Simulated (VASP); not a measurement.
# V: equation of state

V, Im-3m (no. 229), 1 atom in the cell. AM05; PAW potentials V_sv (PBE set).

What the run is for: equation of state; Volumes (times the given one): 0.91, 0.94, 0.97, 1, 1.03, 1.06, 1.09.

## Input

INCAR:
```
GGA = AM
ISPIN = 2
MAGMOM = 2
LORBIT = 11
ISMEAR = -1
SIGMA = 0.02
LWAVE = False
LCHARG = False
ISIF = 2
NSW = 0
PREC = Accurate
LASPH = True
LREAL = False
ALGO = Normal
EDIFF = 1E-7
NELM = 200
GGA_COMPAT = False
ENCUT = 700
LMAXMIX = 4
KPAR = 8
```

KPOINTS:
```
Automatic mesh
0
Gamma
  20 20 20
  0 0 0
```

POSCAR.step1:
```
V
1.0
   -1.4674840603      1.4674840603      1.4674840603
    1.4674840603     -1.4674840603      1.4674840603
    1.4674840603      1.4674840603     -1.4674840603
V
1
Direct
    0.0000000000      0.0000000000      0.0000000000
```

POSCAR.step2:
```
V
1.0
   -1.4834362237      1.4834362237      1.4834362237
    1.4834362237     -1.4834362237      1.4834362237
    1.4834362237      1.4834362237     -1.4834362237
V
1
Direct
    0.0000000000      0.0000000000      0.0000000000
```

POSCAR.step3:
```
V
1.0
   -1.4990524895      1.4990524895      1.4990524895
    1.4990524895     -1.4990524895      1.4990524895
    1.4990524895      1.4990524895     -1.4990524895
V
1
Direct
    0.0000000000      0.0000000000      0.0000000000
```

POSCAR.step4:
```
V
1.0
   -1.5143500000      1.5143500000      1.5143500000
    1.5143500000     -1.5143500000      1.5143500000
    1.5143500000      1.5143500000     -1.5143500000
V
1
Direct
    0.0000000000      0.0000000000      0.0000000000
```

POSCAR.step5:
```
V
1.0
   -1.5293445395      1.5293445395      1.5293445395
    1.5293445395     -1.5293445395      1.5293445395
    1.5293445395      1.5293445395     -1.5293445395
V
1
Direct
    0.0000000000      0.0000000000      0.0000000000
```

POSCAR.step6:
```
V
1.0
   -1.5440506776      1.5440506776      1.5440506776
    1.5440506776     -1.5440506776      1.5440506776
    1.5440506776      1.5440506776     -1.5440506776
V
1
Direct
    0.0000000000      0.0000000000      0.0000000000
```

POSCAR.step7:
```
V
1.0
   -1.5584818943      1.5584818943      1.5584818943
    1.5584818943     -1.5584818943      1.5584818943
    1.5584818943      1.5584818943     -1.5584818943
V
1
Direct
    0.0000000000      0.0000000000      0.0000000000
```

Commands (each step's output is kept before the next begins):
```
cat potpaw_PBE.64/V_sv/POTCAR > POTCAR
cp POSCAR.step1 POSCAR
mpirun -np 8 vasp_std > vasp.out
cp POSCAR.step2 POSCAR
mpirun -np 8 vasp_std > vasp.out
cp POSCAR.step3 POSCAR
mpirun -np 8 vasp_std > vasp.out
cp POSCAR.step4 POSCAR
mpirun -np 8 vasp_std > vasp.out
cp POSCAR.step5 POSCAR
mpirun -np 8 vasp_std > vasp.out
cp POSCAR.step6 POSCAR
mpirun -np 8 vasp_std > vasp.out
cp POSCAR.step7 POSCAR
mpirun -np 8 vasp_std > vasp.out
```

## Result

- Equilibrium volume (A^3/atom): 12.947
- Bulk modulus (GPa): 195.8
- Pressure derivative of the modulus: 3.8
- Volume at zero printed pressure (A^3/atom): 12.937

Energy over volume:

| Volume (A^3/atom) | Energy (eV/atom) | Pressure (GPa) |
|---|---|---|
| 12.6410 | -9.39381 | 4.72 |
| 13.0577 | -9.39783 | -1.80 |
| 13.4744 | -9.38612 | -7.41 |
| 13.8912 | -9.36088 | -12.22 |
| 14.3079 | -9.32407 | -16.33 |
| 14.7246 | -9.27729 | -19.85 |
| 15.1414 | -9.22205 | -22.81 |

VASP 6.6.1 took 54 s on 8 cores (Intel Xeon 6975P-C (Granite Rapids)), a shared host.
